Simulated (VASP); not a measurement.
# Hf: spin susceptibility from a Zeeman field

Hf, Im-3m (no. 229), 1 atom in the cell. LDA, Zeeman field on the spins; PAW potentials Hf_pv (LDA set).

BEXT (eV): 0.005.

## Input

INCAR.step1:
```
  PREC = Accurate
  ENCUT = 600
  EDIFF = 1E-8
  NELM = 200
  ALGO = Normal
  ISMEAR = -5
  SIGMA = 0.1
  LREAL = F
  LASPH = T
  LMAXMIX = 4
  LORBIT = 11
  LWAVE = F
  LCHARG = T
  GGA = CA
  VOSKOWN = 1
  ISPIN = 2
  MAGMOM = 1*0
  NBANDS = 12
```

INCAR.step2, as INCAR.step1 but for:
```
- LCHARG = T
+ LCHARG = F
+ BEXT = -0.005
+ ICHARG = 11
```

INCAR.step3, as INCAR.step2 but for:
```
- BEXT = -0.005
+ BEXT = 0.005
```

INCAR.step4, as INCAR.step3 but for:
```
- BEXT = 0.005
- ICHARG = 11
+ BEXT = -0.005
+ ICHARG = 1
```

INCAR.step5, as INCAR.step4 but for:
```
- BEXT = -0.005
+ BEXT = 0.005
```

KPOINTS:
```
Automatic mesh
0
Gamma
  31 31 31
  0 0 0
```

POSCAR:
```
Hf
1.0
   -1.8050000000      1.8050000000      1.8050000000
    1.8050000000     -1.8050000000      1.8050000000
    1.8050000000      1.8050000000     -1.8050000000
Hf
1
Direct
    0.0000000000      0.0000000000      0.0000000000
```

Commands (each step's output is kept before the next begins):
```
cat potpaw_LDA.64/Hf_pv/POTCAR > POTCAR
cp INCAR.step1 INCAR
mpirun -np 4 vasp_std > vasp.out
cp INCAR.step2 INCAR
mpirun -np 4 vasp_std > vasp.out
cp INCAR.step3 INCAR
mpirun -np 4 vasp_std > vasp.out
cp INCAR.step4 INCAR
mpirun -np 4 vasp_std > vasp.out
cp INCAR.step5 INCAR
mpirun -np 4 vasp_std > vasp.out
```

## Result

- Spin response (muB per atom per eV): 4.82
- Stoner enhancement: 2.48
- Spin susceptibility (1e-6 emu per mole of atoms): 156

Spin moment in the field:

| BEXT (eV) | Density fixed (muB) | Density relaxed (muB) |
|---|---|---|
| -0.005 | 0.0097 | 0.0241 |
| 0.005 | -0.0097 | -0.0241 |

BEXT raises the spin-up levels and lowers the spin-down ones by its value.

Limits: Spin-orbit coupling isn't included.

VASP 6.6.1 took 628 s on 4 cores (Intel Xeon Platinum 8488C (Sapphire Rapids)), a shared host.
